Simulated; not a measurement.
# What internal relaxation does to the elastic constants of In₂PN

The calculation used DFT PBE, scalar-relativistic, plane waves, PAW. Cutoff 420 eV, 12×12×8 k-points (Γ-centred), Fermi-Dirac smearing of 0.15 eV. No spin polarisation.

Relaxed structure:
```yaml
crystal:
  lattice:
    - [3.87560, 0.00000, 0.00000]
    - [-1.93780, 3.35637, 0.00000]
    - [0.00000, 0.00000, 6.45534]
  atoms:
    - { symbol: In, position: [0.00000, 0.00000, 0.53732] }
    - { symbol: In, position: [0.66667, 0.33333, 0.96776] }
    - { symbol: P, position: [0.66667, 0.33333, 0.36856] }
    - { symbol: N, position: [0.00000, 0.00000, 0.87637] }
```

The cell was built by swapping an element in a database structure (itself possibly hypothetical) and relaxing; it need not be the stable form of this composition. In a metal, frequencies and elastic constants depend on the k mesh and the smearing, soft modes and shear constants most. Spin polarisation was left out, and a magnetic state may lie lower. A semilocal functional can close a gap that the real compound has.

Clamped-ion constants (GPa, Voigt order; atoms follow the strain homogeneously):
C11 = 154.5, C12 = 42.4, C13 = 34.1, C14 = -13.2, C22 = 154.5, C23 = 34.1, C24 = 13.2, C33 = 189.0, C44 = 43.6, C55 = 43.6, C56 = -13.2, C66 = 56.0 GPa; the others vanish.

**Question.** What are the constants once the atoms relax in each strained cell?

**Answer.**
```
116.4  55.4  47.8   3.4   0.0   0.0
 55.4 116.4  47.8  -3.4   0.0   0.0
 47.8  47.8 153.5   0.0   0.0   0.0
  3.4  -3.4   0.0  27.5   0.0   0.0
  0.0   0.0   0.0   0.0  27.5   3.4
  0.0   0.0   0.0   0.0   3.4  30.5
```
The Voigt shear modulus goes from 54.5 to 32.8 GPa and the Voigt bulk modulus from 79.9 to 76.5 GPa. Relaxation subtracts ΛᵀK⁻¹Λ/V, with Λ the forces that a strain puts on the atoms and K the zone-centre force constants. At a stable cell this can only lower the diagonal constants, and it acts only for strains that share their symmetry with an optical mode; elsewhere, and where the coupling is weak, the constants hardly move.

Cost: 2 runs of about 45 core-minutes in all, on Intel Xeon Processor @ 2.50GHz (Skylake/Cascade Lake), Arm Neoverse V1 (shared hosts).